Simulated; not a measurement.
Method: DFT PBE, scalar-relativistic, plane waves, PAW, and for the lanthanide a 4f-in-core norm-conserving potential. Settings: cutoff 690 eV, Γ-centred meshes spaced at most about 0.3 Å⁻¹, and about 0.25 Å⁻¹ or finer for metals (2π included), Gaussian smearing. No spin polarisation.

All energies are static (0 K, no zero-point motion).

Task: Order these relaxed structures of Ho4Pt by energy, lowest first, with the energy over the lowest of them.
A.

```cif
data_structure
_symmetry_space_group_name_H-M 'Im-3m'
_symmetry_Int_Tables_number 229
_cell_length_a 6.7316
_cell_length_b 6.7316
_cell_length_c 6.7316
_cell_angle_alpha 90.000
_cell_angle_beta 90.000
_cell_angle_gamma 90.000
_cell_volume 305.04
loop_
_atom_site_label
_atom_site_type_symbol
_atom_site_symmetry_multiplicity
_atom_site_Wyckoff_symbol
_atom_site_fract_x
_atom_site_fract_y
_atom_site_fract_z
_atom_site_occupancy
Ho1 Ho 8 c 0.25000 0.75000 0.25000 1
Pt1 Pt 2 a 0.00000 0.00000 0.00000 1
```

B.

```cif
data_structure
_symmetry_space_group_name_H-M 'P-43m'
_symmetry_Int_Tables_number 215
_cell_length_a 5.4737
_cell_length_b 5.4737
_cell_length_c 5.4737
_cell_angle_alpha 90.000
_cell_angle_beta 90.000
_cell_angle_gamma 90.000
_cell_volume 164.00
loop_
_atom_site_label
_atom_site_type_symbol
_atom_site_symmetry_multiplicity
_atom_site_Wyckoff_symbol
_atom_site_fract_x
_atom_site_fract_y
_atom_site_fract_z
_atom_site_occupancy
Ho1 Ho 4 e 0.27745 0.72254 0.72254 1
Pt1 Pt 1 a 0.00000 0.00000 0.00000 1
```

Result: A (0 meV/atom), B (145 meV/atom). Forms: A Im-3m; B P-43m. Counting all near atoms (those within 1.25 times the shortest distance at each site; a plus sign parts nearer from farther groups): A has Ho 2+6, Pt 8; B has Ho 1, Pt 4. Both come from invented guesses.

These runs have no spin–orbit coupling, which can matter for Pt. Cells relaxed within their symmetry can be saddle points. Some candidate types were left out of the draw beforehand, so a known form may be missing.

The lanthanide is trivalent by construction, without f bands, f moments or other valences.
